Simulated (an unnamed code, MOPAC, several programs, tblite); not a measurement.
# Many methods on one cell: LaAs (zincblende)

LaAs built on the zincblende prototype, relaxed with r2SCAN in the unnamed code, was computed with several methods. The symmetry is F-43m (No. 216, cubic); a = 6.800 Å in the conventional setting, 39.31 Å³ an atom. Around La lie 4 As at 2.94 Å; around As lie 4 La at 2.94 Å. The structure was generated, not taken from experiment, and needn't be the ground state; spin polarisation is off.

```
CELL_PARAMETERS angstrom
0.00000 3.40013 3.40013
3.40013 0.00000 3.40013
3.40013 3.40013 0.00000
ATOMIC_POSITIONS crystal
La 0.00000 0.00000 0.00000
As 0.25000 0.25000 0.25000
```

Gaps and times are for a single point on this cell; volume and bulk modulus come from each method's own relaxation or energy curve at fixed shape. Times are rough, from shared hosts (Arm Neoverse V1), and each method has its own mesh and cell size. A dagger marks a closed or tiny gap in a crystal that DFT finds insulating: a failure of the method or a wrong SCF state. PM7 (MOPAC) and PM6 (MOPAC): levels, charges or heat of formation failed a check of plausibility, so no values are given. PM6 (MOPAC), PM7 (MOPAC), GFN1-xTB (tblite), GFN2-xTB (tblite) treat a cluster of cells at its zone centre, which samples few k points: where these miss a band edge, the gap comes out too large for that reason alone. Gaps from k meshes are read at a limited set of points (mesh, symmetry points, PBE's band edges), so each method's own least gap may be somewhat smaller. xTB and the PM methods were fitted mostly to molecules, and can miss a solid's gap by electronvolts. d marks a direct gap, i an indirect one (no mark: not told apart), a dash a value that wasn't computed or didn't pass its checks.

```csv
method,kind,gap (eV),own volume (Å³/atom),bulk modulus (GPa),atoms computed,processor time
light PBE (260 eV and a coarse mesh),light plane-wave,1.40 d,–,–,2,0.91 s
PBE,semilocal,1.44 d,39.45,42,2,3.6 s
r2SCAN,semilocal,1.68 d,39.31,44,2,7.8 s
GFN2-xTB (tblite),tight binding,0.19†,–,–,64,–
GFN1-xTB (tblite),tight binding,0.00†,–,–,64,–
PM7 (MOPAC),semi-empirical,–,–,–,64,–
PM6 (MOPAC),semi-empirical,–,–,–,64,–
```

Against r2SCAN (1.68 eV) and with closed or daggered gaps left aside, the nearest gap at the points sampled is that of PBE (-0.24 eV) and the farthest that of light PBE (260 eV and a coarse mesh) (-0.28 eV). r2SCAN is only a yardstick of convenience: semilocal gaps usually lie below measured ones, which GLLB-SC and hybrids aim to mend.

Runs without a result: GLLB-SC (GPAW) (single point), PBE/single zeta (GPAW) (single point).

Spin-orbit coupling is left out.
